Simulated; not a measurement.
**RaS (Fm-3m, relaxed from a CuPt start): other levels of theory at one geometry**

An exercise on one series of results from a longer session: the logs are not shown, and one member is left open.

Method: DFT at several levels, plane waves, PAW.

3 further runs of the same task are left out: 3 that didn't finish.

## The system as given

It takes space group Fm-3m (No. 225, cubic). Conventional cell: a = 6.626 Å, b = 6.626 Å, c = 6.626 Å, α = 90.00°, β = 90.00°, γ = 90.00°. Around Ra (site symmetry m-3m) lie 6 S at 3.31 Å. S (site symmetry m-3m) is surrounded by 6 Ra at 3.31 Å.

Coordinates:

```cif
data_structure
_symmetry_space_group_name_H-M 'P 1'
_symmetry_Int_Tables_number 1
_cell_length_a 4.6881
_cell_length_b 4.6881
_cell_length_c 4.6881
_cell_angle_alpha 59.920
_cell_angle_beta 59.920
_cell_angle_gamma 59.920
_cell_volume 72.72
loop_
_atom_site_label
_atom_site_type_symbol
_atom_site_fract_x
_atom_site_fract_y
_atom_site_fract_z
_atom_site_occupancy
Ra1 Ra 0.50000 0.50000 0.50000 1
S1 S 0.00000 0.00000 0.00000 1
```

An earlier run at PBE left this cell at 36.362 Å³/atom and 0.00 GPa (6×6×6 mesh), gap on the mesh 2.44 eV.

Levels to run: PBE+SOC; r²SCAN; PBEsol; LDA. Hardware: 2 threads of AMD EPYC 7R43 (Zen 3), shared host.

The first run:

input.yaml reads:

```yaml
crystal:
  lattice:
    - [2.3412061728, 1.3516960142, 3.8301322086]
    - [-2.3412061728, 1.3516960142, 3.8301322086]
    - [0.0, -2.7033920281, 3.8301322087]
  atoms:
    - { symbol: Ra, position: [0.5, 0.5, 0.5] }
    - { symbol: S, position: [0.0, 0.0, 0.0] }
basis:
  ecutwfc: 600
  ecutrho_ratio: 5
kpoints:
  mp_grid: { grid: [6, 6, 6] }
hamiltonian:
  xc: pbe
scf:
  occupations: { method: gaussian, width: 0.05 }
output:
  forces: true
  stress: true
  eigenvalues: true
  populations: true
  dos: { projected: true, de: 0.02 }
  write_density: true
  write_potential: true
  elf: true
  volumetric_format: npy
magnetization:
  noncollinear: true
  spin_orbit: true
```

Run with:

```bash
$ dft run input.yaml --threads 2 --pin off --max-ram 3072MiB --backend cpu --events-out ev --progress --plain --runs-dir out
```

Among the steps run: PBE+SOC; r²SCAN; PBEsol; LDA.

One of the session's tables, all rows but one given; the rest of the session is left out.

| level | gap on the mesh (eV) | pressure (GPa) |
| --- | --- | --- |
| PBE | 2.44 | 0.0 |
| LDA | 2.23 | -2.9 |
| PBEsol | 2.31 | -1.7 |
| PBE+SOC | 2.26 | -0.1 |
| r²SCAN | ? | ? |

Q: Estimate the row for r²SCAN from the others.

As computed: gap on the mesh (eV): 2.78; pressure (GPa): -0.1. In the column «gap on the mesh (eV)» it is the highest.

The pressure runs from -2.9 GPa (LDA) to 0.0 GPa (PBE); a negative pressure means that level wants a smaller cell, a positive one a larger cell. The gap is widest with r²SCAN (2.78 eV) and narrowest with LDA (2.23 eV). Total energies of different levels have different zeros and can't be compared.

Wall times with 2 atoms in the input: PBEsol single point, 4.7 s; LDA single point, 6.1 s; r2SCAN single point, 10 s; PBE single point, 25 s; PBE single point with spin-orbit coupling, 37 s. They ran on 2 threads of AMD EPYC 7R43 (Zen 3). Each time covers all that its run computed. The machines were shared, so the times are rough. The program was a development build.
